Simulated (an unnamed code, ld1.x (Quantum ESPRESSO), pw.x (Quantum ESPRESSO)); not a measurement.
**Equation-of-state test of one TM potential (lithium)**

lithium (Li), norm-conserving Troullier–Martins (Kleinman–Bylander form), made with ld1.x (Quantum ESPRESSO) 7.5 (PBE, scalar-relativistic). Core [He], reference 2s1 2p0. Waves: 2s (bound): rc 3.20 bohr; 2p (bound, empty): rc 4.20 bohr; 3d channel at 0.4 Ry: rc 4.40 bohr. Local part: the d channel. Core correction: none.

Atomic tests: cutoffs needed: 6 Ry and 6 Ry (the cutoffs (Ry, on a coarse ladder) from which the occupation-weighted sum of valence levels, in a spherical-Bessel basis at the reference potential, stays within 10 and 1 mRy of its value at 400 Ry); ghost test: no extra level below or beside the all-electron valence levels (s, p, d, f tested) (spherical-Bessel basis up to 400 Ry, 20 bohr box); largest excitation error: +4.7 meV (all-electron minus pseudo) for 2s0.5 2p0, out of 2 test configurations.

Crystal test: fcc Li in pw.x 7.5, no spin, 13³ k-points, Fermi–Dirac smearing 0.01 Ry, cutoffs 35/140 Ry. The reference is all-electron LAPW (unnamed code) with the same functional, mesh and smearing; V0 and B0 come from Birch–Murnaghan fits to the pressures at five volumes. Errors are pseudo minus all-electron; Δ is the rms difference of the E(V) curves that follow from these fits, minima aligned, over ±6 % about the mean V0. Mesh and smearing are coarse, so the numbers serve the comparison and aren't converged zero-temperature values; the lattice is a test structure that the element need not adopt.

All-electron: a0 = 4.329 Å (V0 = 20.28 Å³/atom), B0 = 13.7 GPa.

Question: How far does the potential miss the all-electron equation of state?

Answer: mean pressure error (GPa): -0.93. The pressure does not cross zero within the volumes sampled, so no fit is given. The largest radius (4.40 bohr) exceeds half the bond length (2.90 bohr), so the spheres overlap, which is one possible source of error among others. This is a poor potential for the solid.

```
V (Å³/atom)  P all-electron (GPa)  P pseudo (GPa)
     19.331                  0.71           -0.41
     19.839                  0.31           -0.70
     20.348                 -0.05           -0.96
     20.857                 -0.37           -1.20
     21.365                 -0.66           -1.41
```

Question: At the middle volume, how do free energy and pressure move when the wave cutoff is lowered (ecutrho kept at four times it)?

Answer:

```
cutoff (Ry)  shift of F (meV/atom)  shift of P (GPa)
         16                   +0.1             +0.00
         21                   +0.1             -0.00
         28                   +0.0             +0.00
```

The run at the middle volume (84 k-points, 8 iterations) took about 3.2 s on one core of a shared host (Neoverse-V2, 96 threads, 742 GiB, load 43).
